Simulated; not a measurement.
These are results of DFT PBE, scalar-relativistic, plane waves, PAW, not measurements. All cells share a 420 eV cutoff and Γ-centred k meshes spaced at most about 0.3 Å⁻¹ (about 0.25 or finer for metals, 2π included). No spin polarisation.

Temperature and zero-point effects are left out.

Problem. Order these relaxed structures of LuSc₄O by energy, lowest first, with the energy over the lowest of them.
A.

```
CELL_PARAMETERS angstrom
2.63214 -6.16864 0.00000
2.63214 6.16864 0.00000
0.00000 0.00000 5.34716
ATOMIC_POSITIONS crystal
Lu 0.00000 0.00000 0.50000
Sc 0.34860 0.65140 0.00000
Sc 0.65140 0.34860 0.00000
Sc 0.00000 0.50000 0.50000
Sc 0.50000 0.00000 0.50000
O 0.50000 0.50000 0.00000
```

B.

```
CELL_PARAMETERS angstrom
3.01984 0.00000 0.00000
0.00000 3.01984 0.00000
0.00000 0.00000 13.24407
ATOMIC_POSITIONS crystal
Lu 0.00000 0.00000 0.00000
Sc 0.50000 0.50000 0.20133
Sc 0.00000 0.00000 0.60696
Sc 0.00000 0.00000 0.39304
Sc 0.50000 0.50000 0.79867
O 0.50000 0.50000 0.50000
```

Solution. B (0 meV/atom), A (393 meV/atom). Forms: B P4/mmm; A Cmmm. Counting Lu or Sc atoms around O (for each partner element, those within 1.25 times its shortest distance or 1.15 times the sum of covalent radii, where it is the nearest in units of that sum or under 1.3): B has O 8; A has O 2. Both come from invented guesses.

A magnetic state wasn't ruled out in cells without spin, among them P4/mmm, Cmmm. Cells relaxed within their symmetry can be saddle points. Some candidate types were left out of the draw beforehand, so a known form may be missing.
